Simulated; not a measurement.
Run on fluorite Al2Pd (110), 2 layers: DFT, LDA, all-electron LAPW, scalar-relativistic.

The slab is cut from a bulk crystal relaxed on PAW files (its atoms may have been relaxed since), whose type needn't be the stable one.

Command: `dft run input.yaml --threads 2 --pin off --max-ram 4096MiB --backend cpu --events-out ev --progress --plain --runs-dir out` It took 95 s on 2 threads of Intel(R) Xeon(R) Platinum 8488C (Sapphire Rapids), with other jobs on the host, peak memory 1.1 GiB.

```yaml
crystal:
  lattice:
    - [4.128750832, 0.0, 0.0]
    - [0.0, 5.8389354223, 0.0]
    - [0.0, 0.0, 18.0644]
  atoms:
    - { symbol: Pd, position: [0.0, 0.125, 0.4428606703] }
    - { symbol: Al, position: [0.5, 0.875, 0.4428606703] }
    - { symbol: Al, position: [0.5, 0.375, 0.4428606703] }
    - { symbol: Pd, position: [0.5, 0.625, 0.5571393297] }
    - { symbol: Al, position: [0.0, 0.375, 0.5571393297] }
    - { symbol: Al, position: [0.0, 0.875, 0.5571393297] }
kpoints:
  mp_grid: { grid: [8, 6, 1] }
scf:
  occupations: { method: fermi_dirac, width: 0.05 }
hamiltonian:
  xc: lda
  pseudopotentials: { kind: all_electron, lapw: { basis_error: 0.001 } }
output:
  forces: true
  stress: true
  eigenvalues: true
  populations: true
  dos: { projected: true, de: 0.2, e_range: [-14, 8] }
efield:
  axis: 3
  amplitude: 0
  dipole_correction: true
```

Output:

```
Pd: projections on atomic orbitals take those of the free atom 1s2 2s2 2p6 3s2 3p6 3d10 4s2 4p6 4d10, of charge +0.00 (hamiltonian.pseudopotentials.projection_atoms)
Al: projections on atomic orbitals take those of the free atom 1s2 2s2 2p6 3s2 3p1, of charge +0.00 (hamiltonian.pseudopotentials.projection_atoms)
LAPW: plane waves up to 8.262 Å⁻¹, error target 1.0e-3 eV per atom; small_component_spin mean_spin; Al in spheres of 1.138 Å, 11 of its electrons in bands, Dirac shells []; Pd in spheres of 1.391 Å, 28 of its electrons in bands, Dirac shells [] (how accurate: hamiltonian.pseudopotentials.lapw.basis_error, Limitations)
Engine: dft
Pseudopotentials: kind: all_electron
Pseudopotential: Pd, LAPW, valence charge 28, lapw/all_electron/scalar/gaussian/Pd, Koelling and Harmon's equation, gaussian nucleus
Pseudopotential: Al, LAPW, valence charge 11, lapw/all_electron/scalar/gaussian/Al, Koelling and Harmon's equation, gaussian nucleus
Functional definition: SPW92
  exchange = slater_x
  correlation = pw_c
Crystal: 6 atoms, lattice volume = 435.488 Å³
Basis set: ecut = 260.07504191711314 eV, 4171 PW (Γ), exchange–correlation at level 2
Bands: 60, of which v1, the nominal top of the filled ones, is band 50 counted from 1 (49 counted from 0)
Symmetry: 4 space group operations
k-points: 20 of 48
Non-local potential: Pd, projectors of the file, none
Non-local potential: Al, projectors of the file, none
Initial density: superposition of atomic densities (neutral atoms: chi_scale 0, normalization atom)
Initial wavefunctions: plane waves of lowest kinetic energy (no species holds an atomic orbital)
Functional: x = slater, c = lda
iter 1 solved again at ethr=9.07e-3 eV; its pass at ethr=1.00e-1 eV (dr2=9.07e0 eV) is discarded
SCF iter   1: F=—  HF=-300693.579478 eV  |F-HF|=—  |Δ(HF+E_count)|=         —  Δρ=3.35e-2  dr2=9.09e0  ethr=9.07e-3  p=0.000 e·Å  D=3.02e-14 V/Å  ΔV_dip=-0.00 eV  dr2_dipole=5.00e-11  V_vac-E_F(+/−)=5.12/5.12 eV  ⟨swp⟩=2.6  Hψ=7051  notcnv=0
efield: sawtooth ramp at fractional position 0.9500 (placed from the atoms, in the widest stretch of the axis that holds none; the zero of the levels goes with the place), width 0.1000; the density the first Hamiltonian is built on has a dipole p = 0.000 e·Å; the dipole correction subtracts the counter field D = 1.22e-13 V/Å, which shifts the + side's vacuum level by -0.00 eV against the − side's; the planar-averaged density in the ramp window peaks in size at 3.5e-6 e/Å³
preconditioner: auto → LDOS  [metal: Δε(μ)=0.007 eV  Ē_g=6.306 eV  σ=0.050 eV  W_gap=0.03  n_scr=72 (ndim 8)  ℏωp=10.1 eV  f_vac=0.668  D(μ)=6.07/eV (n_scr^D=28)  β→1.0]
SCF iter   2: F=—  HF=-300691.787644 eV  |F-HF|=—  |Δ(HF+E_count)|=    1.79e0  Δρ=1.74e-2  dr2=3.00e0  ethr=9.07e-3  p=0.000 e·Å  D=6.00e-7 V/Å  ΔV_dip=-0.00 eV  dr2_dipole=2.93e-11  V_vac-E_F(+/−)=4.57/4.57 eV  ⟨swp⟩=3.2  Hψ=3825  notcnv=0
iter 3 solved again at ethr=4.76e-5 eV; its pass at ethr=3.00e-3 eV (dr2=4.76e-2 eV) is discarded
SCF iter   3: F=—  HF=-300688.292033 eV  |F-HF|=—  |Δ(HF+E_count)|=    3.50e0  Δρ=3.21e-3  dr2=4.75e-2  ethr=4.76e-5  p=0.000 e·Å  D=5.61e-7 V/Å  ΔV_dip=-0.00 eV  dr2_dipole=1.41e-11  V_vac-E_F(+/−)=4.88/4.88 eV  ⟨swp⟩=2.4  Hψ=6491  notcnv=0
SCF iter   4: F=—  HF=-300688.278142 eV  |F-HF|=—  |Δ(HF+E_count)|=         —  Δρ=1.14e-3  dr2=6.36e-3  ethr=4.75e-5  p=0.000 e·Å  D=1.13e-7 V/Å  ΔV_dip=-0.00 eV  dr2_dipole=8.73e-13  V_vac-E_F(+/−)=4.84/4.84 eV  ⟨swp⟩=3.0  Hψ=3553  notcnv=0
the basis was enlarged: its passes take 5.2 MiB over the memory plan, 2 of 2 planned eigensolver slots
SCF iter   5: F=—  HF=-300688.279078 eV  |F-HF|=—  |Δ(HF+E_count)|=   9.36e-4  Δρ=3.73e-4  dr2=1.33e-3  ethr=6.36e-6  p=0.000 e·Å  D=7.15e-8 V/Å  ΔV_dip=-0.00 eV  dr2_dipole=1.18e-12  V_vac-E_F(+/−)=4.80/4.80 eV  ⟨swp⟩=3.0  Hψ=3510  notcnv=0
SCF iter   6: F=—  HF=-300688.278856 eV  |F-HF|=—  |Δ(HF+E_count)|=   2.22e-4  Δρ=1.42e-4  dr2=1.20e-4  ethr=1.33e-6  p=-0.000 e·Å  D=-4.05e-9 V/Å  ΔV_dip=0.00 eV  dr2_dipole=2.81e-14  V_vac-E_F(+/−)=4.79/4.79 eV  ⟨swp⟩=3.0  Hψ=3578  notcnv=0
SCF iter   7: F=—  HF=-300688.278847 eV  |F-HF|=—  |Δ(HF+E_count)|=   8.82e-6  Δρ=4.11e-5  dr2=1.11e-5  ethr=1.20e-7  p=0.000 e·Å  D=7.24e-9 V/Å  ΔV_dip=-0.00 eV  dr2_dipole=3.99e-15  V_vac-E_F(+/−)=4.78/4.78 eV  ⟨swp⟩=3.0  Hψ=3535  notcnv=0
SCF iter   8: F=—  HF=-300688.278852 eV  |F-HF|=—  |Δ(HF+E_count)|=   5.08e-6  Δρ=7.30e-6  dr2=3.42e-7  ethr=1.11e-8  p=-0.000 e·Å  D=-4.15e-9 V/Å  ΔV_dip=0.00 eV  dr2_dipole=2.64e-15  V_vac-E_F(+/−)=4.77/4.77 eV  ⟨swp⟩=3.0  Hψ=3603  notcnv=0
SCF iter   9: F=-300688.278853 eV  HF=-300688.278853 eV  |F-HF|=1.07e-8  |Δ(HF+E_count)|=   1.46e-7  Δρ=1.63e-6  dr2=1.88e-8  ethr=3.42e-10  p=-0.000 e·Å  D=-2.38e-9 V/Å  ΔV_dip=0.00 eV  dr2_dipole=1.80e-14  V_vac-E_F(+/−)=4.77/4.77 eV  ⟨swp⟩=3.0  Hψ=3486  notcnv=0
SCF 1 converged in 9 iterations: F = -300688.278853 eV  dr2 = 1.88e-8
SCF converged after 9 iterations
Free energy (F): -300688.278853 eV
Harris-Foulkes:  -300688.278853 eV  (|F-HF|=1.07e-8)
Internal energy: -300688.242799 eV  (E = F + TS)
E sigma→0 (E₀):  -300688.260826 eV
Entropy (-TS):   -0.036053 eV (-6.009 meV/atom)
Fermi energy:    -0.744775 eV
Dipole field:    D = -0.000000 V/Å  (p = -0.000000 e·Å, saw-weighted, corrected)
Work function:   Φ+ = 4.7712 eV   Φ− = 4.7712 eV
Levels:          The Fermi level and band energies are counted from a zero that moves with the ramp; work functions are not
--- Per-component energies (eV) ---
  E_band       = -10013.971654
  E_kinetic    = 312594.192851
  E_xc         = -9505.799532
  E_efield     = 0.000000  (sawtooth field / dipole correction)
  E_electrostatic = -603776.636118  (all electrons and nuclei)
  E_smearing   = -0.036053  (= −TS)
  E_closure    = 0.000000  (closes the sum)
  E_atoms      = -300662.117174  (free atoms, spherical and without spin; not in F)
  Σ components = -300688.278853   (vs F -300688.278853, Δ=0.00e0)
  Basis errors (estimates in eV, not in F): energy 4.6e-4 per atom: plane waves 4.2e-4 (2.6e-4 summed), levels above the bands 1.2e-48, relativity 4.5e-9, radial functions 3.7e-5, core shells 3.9e-8; eigenvalues (radial functions only) 1.9e-6; not estimated: angular momenta, meshes, grids; target (lapw.basis_error) 1.0e-3; muffin-tin radii Al 1.138 Å, Pd 1.391 Å
--- Forces (eV/Å), atoms counted from 1 ---
  atom   1  Pd     0.00000000     0.00000000     0.31905540
  atom   2  Al     0.00000000    -0.01353693     0.30985801
  atom   3  Al     0.00000000     0.01353693     0.30985801
  atom   4  Pd     0.00000000     0.00000000    -0.31905615
  atom   5  Al     0.00000000    -0.01353685    -0.30985780
  atom   6  Al     0.00000000     0.01353685    -0.30985780
  max |Σ_I F_I| component: 3.48e-7 eV/Å
--- Stress (GPa, compression-positive) ---
       -1.633442       0.000000       0.000000
        0.000000      -1.898542       0.000000
        0.000000       0.000000      -0.712136
  P = ⅓ Tr σ = -1.4147 GPa (-14.147 kbar)
--- Band table (eV; the first three rows and the last of 20) ---
  k-point 0: bands = ["-326.1065", "-326.1065", "-326.0874", "-326.0874", "-326.0637", "-326.0637", "-326.0624", "-326.0624", "-326.0489", "-326.0489", "-103.2600", "-103.2593", "-103.2593", "-103.2586", "-85.4382", "-85.4382", "-65.5049", "-65.5026", "-65.5019", "-65.4993", "-65.4527", "-65.4517", "-65.4484", "-65.4475", "-65.4446", "-65.4440", "-65.4371", "-65.4370", "-51.3345", "-51.3341", "-51.2726", "-51.2710", "-51.1545", "-51.1540", "-9.1643", "-6.7800", "-6.0047", "-5.2339", "-5.0795", "-5.0459", "-4.4696", "-4.2187", "-4.1350", "-3.8855", "-3.8215", "-3.4814", "-3.2737", "-2.4576", "-1.3585", "-0.9398", "-0.5899", "0.0455", "2.5672", "2.6635", "3.1584", "3.2565", "3.6353", "3.7919", "4.6062", "4.7150"]
  k-point 1: bands = ["-326.1065", "-326.1065", "-326.0874", "-326.0874", "-326.0637", "-326.0637", "-326.0624", "-326.0624", "-326.0489", "-326.0489", "-103.2599", "-103.2593", "-103.2592", "-103.2586", "-85.4382", "-85.4382", "-65.5047", "-65.5027", "-65.5017", "-65.4994", "-65.4526", "-65.4518", "-65.4483", "-65.4476", "-65.4441", "-65.4436", "-65.4376", "-65.4375", "-51.3345", "-51.3341", "-51.2725", "-51.2711", "-51.1545", "-51.1541", "-9.0503", "-6.9357", "-6.1761", "-5.1782", "-5.0434", "-5.0322", "-4.5759", "-4.2797", "-4.0508", "-3.8833", "-3.8208", "-3.7209", "-3.2076", "-1.7713", "-1.6401", "-1.1118", "-0.4312", "0.8870", "2.0852", "2.2974", "2.7897", "3.3542", "3.7461", "4.1508", "4.3756", "4.8739"]
  k-point 2: bands = ["-326.1065", "-326.1065", "-326.0874", "-326.0874", "-326.0637", "-326.0637", "-326.0624", "-326.0624", "-326.0489", "-326.0489", "-103.2598", "-103.2594", "-103.2591", "-103.2587", "-85.4382", "-85.4382", "-65.5043", "-65.5031", "-65.5012", "-65.4999", "-65.4524", "-65.4519", "-65.4482", "-65.4477", "-65.4427", "-65.4423", "-65.4390", "-65.4388", "-51.3344", "-51.3342", "-51.2722", "-51.2714", "-51.1544", "-51.1542", "-8.7148", "-7.5178", "-6.0961", "-5.4463", "-4.9849", "-4.7878", "-4.7485", "-4.4118", "-3.9345", "-3.9033", "-3.8990", "-3.8272", "-3.0523", "-2.3105", "-0.6654", "-0.4196", "0.0238", "1.0119", "1.5530", "1.9387", "2.9715", "3.6459", "3.7454", "4.1344", "4.1611", "4.1792"]
  k-point 19: bands = ["-326.1065", "-326.1065", "-326.0874", "-326.0874", "-326.0637", "-326.0637", "-326.0624", "-326.0624", "-326.0489", "-326.0489", "-103.2593", "-103.2593", "-103.2593", "-103.2593", "-85.4382", "-85.4382", "-65.5022", "-65.5022", "-65.5021", "-65.5021", "-65.4502", "-65.4502", "-65.4500", "-65.4500", "-65.4407", "-65.4407", "-65.4406", "-65.4406", "-51.3360", "-51.3360", "-51.2714", "-51.2714", "-51.1542", "-51.1542", "-6.7730", "-6.7730", "-6.1851", "-6.1851", "-4.4210", "-4.4210", "-4.3660", "-4.3660", "-4.0640", "-4.0640", "-3.8763", "-3.8763", "-3.8383", "-3.8383", "-1.2822", "-1.2822", "-0.9018", "-0.9018", "1.7576", "1.7576", "2.7457", "2.7457", "3.7214", "3.7214", "4.3692", "4.3692"]
--- Löwdin populations: 6 sites ---
  site symbol       q [e]
     0     Pd     45.3463
     1     Al     13.2164
     2     Al     13.2164
     3     Pd     45.3463
     4     Al     13.2164
     5     Al     13.2164
  spilling = 0.003067 (of n_electrons = 144.000000)
```

populations.tsv:

```
# site	symbol	l	j	q
# orbitals = lowdin
# n_electrons = 144.000000
# spilling = 0.003067
# projection_atom_Pd: 1s2 2s2 2p6 3s2 3p6 3d10 4s2 4p6 4d10
# projection_atom_Al: 1s2 2s2 2p6 3s2 3p1
0	Pd	0_1S	-	1.999998
0	Pd	0_2S	-	1.999961
0	Pd	0_3S	-	1.999417
0	Pd	0_4S	-	1.992636
0	Pd	1_2P	-	5.999998
0	Pd	1_3P	-	5.999862
0	Pd	1_4P	-	5.984452
0	Pd	2_3D	-	9.999975
0	Pd	2_4D	-	9.370015
1	Al	0_1S	-	1.999853
1	Al	0_2S	-	1.989672
1	Al	0_3S	-	1.220333
1	Al	1_2P	-	5.997750
1	Al	1_3P	-	2.008838
2	Al	0_1S	-	1.999853
2	Al	0_2S	-	1.989672
2	Al	0_3S	-	1.220333
2	Al	1_2P	-	5.997750
2	Al	1_3P	-	2.008838
3	Pd	0_1S	-	1.999998
3	Pd	0_2S	-	1.999961
3	Pd	0_3S	-	1.999417
3	Pd	0_4S	-	1.992636
3	Pd	1_2P	-	5.999998
3	Pd	1_3P	-	5.999862
3	Pd	1_4P	-	5.984452
3	Pd	2_3D	-	9.999975
3	Pd	2_4D	-	9.370014
4	Al	0_1S	-	1.999853
4	Al	0_2S	-	1.989672
4	Al	0_3S	-	1.220333
4	Al	1_2P	-	5.997750
4	Al	1_3P	-	2.008838
5	Al	0_1S	-	1.999853
5	Al	0_2S	-	1.989672
5	Al	0_3S	-	1.220333
5	Al	1_2P	-	5.997750
5	Al	1_3P	-	2.008838
```

Next run (atoms relaxed), as changes to the input before:

```diff
   atoms:
-    - { symbol: Pd, position: [0.0, 0.125, 0.4428606703] }
-    - { symbol: Al, position: [0.5, 0.875, 0.4428606703] }
-    - { symbol: Al, position: [0.5, 0.375, 0.4428606703] }
-    - { symbol: Pd, position: [0.5, 0.625, 0.5571393297] }
-    - { symbol: Al, position: [0.0, 0.375, 0.5571393297] }
-    - { symbol: Al, position: [0.0, 0.875, 0.5571393297] }
+    - { symbol: Pd, position: [0.0, 0.125, 0.4450583586] }
+    - { symbol: Al, position: [0.5, 0.8816014079, 0.4470140147] }
+    - { symbol: Al, position: [0.5, 0.3683985921, 0.4470140147] }
+    - { symbol: Pd, position: [0.5, 0.625, 0.5549417615] }
+    - { symbol: Al, position: [0.0, 0.3816021361, 0.5529859253] }
+    - { symbol: Al, position: [0.0, 0.8683978639, 0.5529859253] }
 kpoints:
   eigenvalues: true
-  populations: true
-  dos: { projected: true, de: 0.2, e_range: [-14, 8] }
+relax:
+  f_tol: 0.01
+  max_steps: 12
 efield:
```

Command: `dft run input.yaml --threads 2 --pin off --max-ram 4096MiB --backend cpu --events-out ev --progress --plain --runs-dir out` It took 3.1 min on 2 threads of Intel(R) Xeon(R) Platinum 8488C (Sapphire Rapids), with other jobs on the host, peak memory 1.2 GiB.

Results part of the output:

```
SCF converged after 2 iterations
Free energy (F): -300688.337247 eV
Harris-Foulkes:  -300688.337247 eV  (|F-HF|=5.65e-9)
Internal energy: -300688.297967 eV  (E = F + TS)
E sigma→0 (E₀):  -300688.317607 eV
Entropy (-TS):   -0.039280 eV (-6.547 meV/atom)
Fermi energy:    -0.717271 eV
Dipole field:    D = 0.000000 V/Å  (p = 0.000000 e·Å, saw-weighted, corrected)
Work function:   Φ+ = 4.7349 eV   Φ− = 4.7349 eV
Levels:          The Fermi level and band energies are counted from a zero that moves with the ramp; work functions are not
--- Per-component energies (eV) ---
  E_band       = -10020.952608
[... lines left out ...]
  k-point 1: bands = ["-326.2241", "-326.2240", "-326.2048", "-326.2047", "-326.1868", "-326.1867", "-326.1808", "-326.1807", "-326.1725", "-326.1724", "-103.2021", "-103.2014", "-103.2009", "-103.2002", "-85.5704", "-85.5704", "-65.4539", "-65.4515", "-65.4501", "-65.4473", "-65.3895", "-65.3885", "-65.3827", "-65.3822", "-65.3814", "-65.3813", "-65.3759", "-65.3753", "-51.4596", "-51.4592", "-51.4138", "-51.4121", "-51.2954", "-51.2950", "-9.2690", "-7.1389", "-6.3083", "-5.3242", "-5.2486", "-5.2109", "-4.7367", "-4.4763", "-4.2305", "-4.0460", "-3.9760", "-3.8553", "-3.2223", "-1.8053", "-1.5719", "-0.9216", "-0.6237", "1.1001", "2.2010", "2.2067", "2.7485", "3.3767", "3.7485", "4.2224", "4.3000", "4.8391"]
  k-point 2: bands = ["-326.2241", "-326.2240", "-326.2048", "-326.2047", "-326.1868", "-326.1867", "-326.1808", "-326.1807", "-326.1725", "-326.1724", "-103.2020", "-103.2016", "-103.2007", "-103.2003", "-85.5704", "-85.5704", "-65.4534", "-65.4520", "-65.4494", "-65.4479", "-65.3893", "-65.3888", "-65.3820", "-65.3815", "-65.3814", "-65.3804", "-65.3771", "-65.3764", "-51.4595", "-51.4593", "-51.4135", "-51.4125", "-51.2954", "-51.2951", "-8.9385", "-7.7620", "-6.1418", "-5.5535", "-5.1942", "-4.9801", "-4.9317", "-4.6013", "-4.0965", "-4.0690", "-4.0577", "-3.9815", "-3.0494", "-2.2596", "-0.5021", "-0.4653", "-0.1729", "1.1665", "1.3720", "2.1082", "2.8879", "3.6879", "3.7388", "3.9721", "4.1592", "4.3937"]
  k-point 19: bands = ["-326.2241", "-326.2240", "-326.2048", "-326.2047", "-326.1868", "-326.1867", "-326.1808", "-326.1807", "-326.1725", "-326.1724", "-103.2013", "-103.2013", "-103.2010", "-103.2010", "-85.5704", "-85.5704", "-65.4514", "-65.4514", "-65.4503", "-65.4503", "-65.3860", "-65.3860", "-65.3857", "-65.3857", "-65.3793", "-65.3793", "-65.3772", "-65.3772", "-51.4612", "-51.4612", "-51.4125", "-51.4125", "-51.2952", "-51.2952", "-6.9257", "-6.9257", "-6.4704", "-6.4704", "-4.5817", "-4.5817", "-4.4812", "-4.4812", "-4.2215", "-4.2215", "-4.0295", "-4.0295", "-4.0248", "-4.0248", "-1.1014", "-1.1014", "-0.8880", "-0.8880", "1.9300", "1.9300", "2.6052", "2.6052", "3.8694", "3.8694", "4.4803", "4.4803"]
--- Relaxed structure (2 steps of the walk, 2 accepted, 0 SCFs on fresh bases) ---
  F+E_penalty+E_count = -300688.33724738 eV   max|allowed force component| = 2.640e-3 eV/Å
  atoms:
    - { symbol: Pd, position: [0.0, 0.12499999999999999, 0.4450583585999999] }
    - { symbol: Al, position: [0.49999999999999994, 0.8816014078999999, 0.44701401469999996] }
    - { symbol: Al, position: [0.49999999999999994, 0.3683985920999999, 0.44701401469999996] }
    - { symbol: Pd, position: [0.49999999999999994, 0.625, 0.5549417614999999] }
    - { symbol: Al, position: [0.0, 0.38160213609999993, 0.5529859253] }
    - { symbol: Al, position: [0.0, 0.8683978639, 0.5529859253] }
```

Next run (no relativity), as changes to the input before:

```diff
   xc: lda
-  pseudopotentials: { kind: all_electron, lapw: { basis_error: 0.001 } }
+  pseudopotentials:
+    kind: all_electron
+    lapw: { basis_error: 0.001 }
+    relativity: none
 output:
   eigenvalues: true
-relax:
-  f_tol: 0.01
-  max_steps: 12
 efield:
```

Results part of the output:

```
SCF 1 converged in 10 iterations: F = -294884.936502 eV  dr2 = 1.37e-8
SCF converged after 10 iterations
Free energy (F): -294884.936502 eV
Harris-Foulkes:  -294884.936502 eV  (|F-HF|=4.02e-9)
Internal energy: -294884.901542 eV  (E = F + TS)
E sigma→0 (E₀):  -294884.919022 eV
Entropy (-TS):   -0.034960 eV (-5.827 meV/atom)
Fermi energy:    -0.651896 eV
Dipole field:    D = -0.000000 V/Å  (p = -0.000000 e·Å, saw-weighted, corrected)
Work function:   Φ+ = 4.6788 eV   Φ− = 4.6788 eV
Levels:          The Fermi level and band energies are counted from a zero that moves with the ramp; work functions are not
--- Per-component energies (eV) ---
  E_band       = -10059.458369
  E_kinetic    = 294643.562883
[... lines left out ...]
  atom   4  Pd     0.00000000     0.00000000     0.38429582
  atom   5  Al     0.00000000    -0.08226009     0.10846574
  atom   6  Al     0.00000000     0.08226009     0.10846574
  max |Σ_I F_I| component: 3.24e-5 eV/Å
--- Stress (GPa, compression-positive) ---
        0.197243       0.000000       0.000000
        0.000000      -0.334669       0.000000
        0.000000       0.000000       0.434226
  P = ⅓ Tr σ = 0.0989 GPa (0.989 kbar)
--- Band table (eV; the first three rows and the last of 20) ---
  k-point 0: bands = ["-330.6814", "-330.6811", "-330.6619", "-330.6617", "-330.6414", "-330.6411", "-330.6344", "-330.6341", "-330.6261", "-330.6259", "-102.7398", "-102.7390", "-102.7385", "-102.7377", "-78.8442", "-78.8441", "-65.4732", "-65.4705", "-65.4694", "-65.4663", "-65.4131", "-65.4120", "-65.4058", "-65.4055", "-65.4048", "-65.4042", "-65.3977", "-65.3972", "-49.6102", "-49.6096", "-49.5649", "-49.5624", "-49.4419", "-49.4412", "-9.1681", "-6.8435", "-6.3288", "-5.4251", "-5.4156", "-5.3783", "-4.7917", "-4.5941", "-4.5111", "-4.2366", "-4.1736", "-3.4228", "-3.4162", "-2.4957", "-1.1933", "-0.7950", "-0.7287", "0.3701", "2.5816", "2.7222", "3.2229", "3.3137", "3.6371", "4.0535", "4.2907", "4.6944"]
  k-point 1: bands = ["-330.6814", "-330.6811", "-330.6619", "-330.6617", "-330.6414", "-330.6411", "-330.6344", "-330.6341", "-330.6261", "-330.6259", "-102.7398", "-102.7391", "-102.7385", "-102.7378", "-78.8442", "-78.8441", "-65.4730", "-65.4707", "-65.4691", "-65.4665", "-65.4130", "-65.4121", "-65.4057", "-65.4051", "-65.4049", "-65.4038", "-65.3982", "-65.3977", "-49.6102", "-49.6096", "-49.5648", "-49.5626", "-49.4418", "-49.4413", "-9.0581", "-7.0551", "-6.3290", "-5.4520", "-5.4087", "-5.3084", "-4.9126", "-4.6425", "-4.4137", "-4.2402", "-4.1730", "-3.8931", "-3.2149", "-1.7489", "-1.5235", "-0.8971", "-0.5709", "1.1605", "2.1873", "2.3152", "2.7465", "3.4116", "3.7486", "4.1525", "4.3971", "4.8399"]
  k-point 2: bands = ["-330.6814", "-330.6811", "-330.6619", "-330.6617", "-330.6414", "-330.6411", "-330.6344", "-330.6341", "-330.6261", "-330.6259", "-102.7396", "-102.7392", "-102.7383", "-102.7379", "-78.8442", "-78.8441", "-65.4725", "-65.4712", "-65.4685", "-65.4670", "-65.4128", "-65.4123", "-65.4055", "-65.4050", "-65.4038", "-65.4028", "-65.3994", "-65.3988", "-49.6101", "-49.6098", "-49.5643", "-49.5631", "-49.4417", "-49.4414", "-8.7360", "-7.6134", "-6.1814", "-5.6535", "-5.3542", "-5.1099", "-5.0978", "-4.7591", "-4.2896", "-4.2613", "-4.1857", "-4.1795", "-3.0331", "-2.2151", "-0.4810", "-0.3502", "-0.1165", "1.1567", "1.4505", "2.1748", "2.8833", "3.7131", "3.8790", "3.9164", "4.1792", "4.3537"]
  k-point 19: bands = ["-330.6814", "-330.6811", "-330.6619", "-330.6617", "-330.6414", "-330.6411", "-330.6344", "-330.6341", "-330.6261", "-330.6259", "-102.7389", "-102.7389", "-102.7386", "-102.7386", "-78.8442", "-78.8441", "-65.4705", "-65.4705", "-65.4694", "-65.4694", "-65.4093", "-65.4093", "-65.4091", "-65.4091", "-65.4019", "-65.4019", "-65.3996", "-65.3996", "-49.6122", "-49.6121", "-49.5632", "-49.5631", "-49.4415", "-49.4414", "-6.8565", "-6.8565", "-6.4520", "-6.4520", "-4.7389", "-4.7388", "-4.6237", "-4.6237", "-4.3701", "-4.3700", "-4.1621", "-4.1621", "-3.9801", "-3.9801", "-1.0062", "-1.0062", "-0.8761", "-0.8760", "2.0195", "2.0195", "2.6118", "2.6118", "3.8261", "3.8261", "4.4586", "4.4587"]
```
